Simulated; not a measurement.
**Li2CO3 — ¹⁷O NMR of the central transition**

Cell: a structure deposited in the COD whose atoms were relaxed with PBE, the cell held.

Space group P6_3/mcm (No. 193); a = 4.4568, c = 5.1254 Å, γ = 120.00°.

| site | Wyckoff | site symmetry | x | y | z |
| --- | --- | --- | --- | --- | --- |
| Li | 4d | 3.2 | 0.3333 | 0.6667 | 0.0000 |
| C | 2a | -62m | 0.0000 | 0.0000 | 0.2500 |
| O | 6g | m2m | 0.2894 | 0.0000 | 0.2500 |

One atom of each set is listed.

All values are calculated (DFT, r2SCAN, plane waves and PAW, scalar-relativistic, 500 eV cutoff, Γ-centred 5×5×4 k-points, Fermi–Dirac smearing 0.02 eV), not measured.

¹⁷O has I = 5/2 and Q = -25.58 mb (Pyykkö 2018); at 21.1 T its Larmor frequency is ν₀ = 121.8 MHz. Only the quadrupole interaction is simulated: positions count from each site's isotropic chemical shift, and J coupling is left out, as are shift anisotropy and dipolar coupling, which fast spinning averages.

Simulated pattern of one O site (fast magic-angle spinning, Gaussian broadening 0.4 kHz):

```json
{"offset (kHz)": "-9.56", "height": "0"}
{"offset (kHz)": "-9.24", "height": "2"}
{"offset (kHz)": "-8.91", "height": "11"}
{"offset (kHz)": "-8.58", "height": "15"}
{"offset (kHz)": "-8.26", "height": "16"}
{"offset (kHz)": "-7.93", "height": "17"}
{"offset (kHz)": "-7.60", "height": "18"}
{"offset (kHz)": "-7.28", "height": "19"}
{"offset (kHz)": "-6.95", "height": "20"}
{"offset (kHz)": "-6.62", "height": "21"}
{"offset (kHz)": "-6.30", "height": "22"}
{"offset (kHz)": "-5.97", "height": "24"}
{"offset (kHz)": "-5.65", "height": "27"}
{"offset (kHz)": "-5.32", "height": "36"}
{"offset (kHz)": "-4.99", "height": "63"}
{"offset (kHz)": "-4.67", "height": "90"}
{"offset (kHz)": "-4.34", "height": "100"}
{"offset (kHz)": "-4.01", "height": "74"}
{"offset (kHz)": "-3.69", "height": "57"}
{"offset (kHz)": "-3.36", "height": "48"}
{"offset (kHz)": "-3.03", "height": "43"}
{"offset (kHz)": "-2.71", "height": "39"}
{"offset (kHz)": "-2.38", "height": "35"}
{"offset (kHz)": "-2.05", "height": "33"}
{"offset (kHz)": "-1.73", "height": "31"}
{"offset (kHz)": "-1.40", "height": "29"}
{"offset (kHz)": "-1.08", "height": "28"}
{"offset (kHz)": "-0.75", "height": "26"}
{"offset (kHz)": "-0.42", "height": "25"}
{"offset (kHz)": "-0.10", "height": "17"}
{"offset (kHz)": "0.23", "height": "3"}
{"offset (kHz)": "0.56", "height": "0"}
```

**Question.** Which |C_Q| and η does the pattern imply?

**Answer.** The pattern spans 9.06 kHz before broadening and its centre of gravity is at -4.12 kHz, which fixes P_Q; the places of the horns and steps fix η. That gives P_Q = 9.14 MHz, |C_Q| = 7.97 MHz and η = 0.97. The sign of C_Q can't be read from the pattern.

At this cell the r2SCAN pressure is 8 GPa, so with r2SCAN the cell would grow if it were relaxed. The largest force is 0.5 eV/Å, so the atoms aren't at the calculated equilibrium and relaxing them would move these values.

Time and hardware: the run behind this (12 atoms in its input) needed 13 s on one thread of Arm Neoverse V1, with a peak memory of 0.58 GiB. Launch command: `dft run input.yaml --threads 1 --pin off --max-ram 2560MiB --backend cpu --events-out ev --progress --plain --runs-dir out`. The host was shared, so the time is rough. The program was a development build.
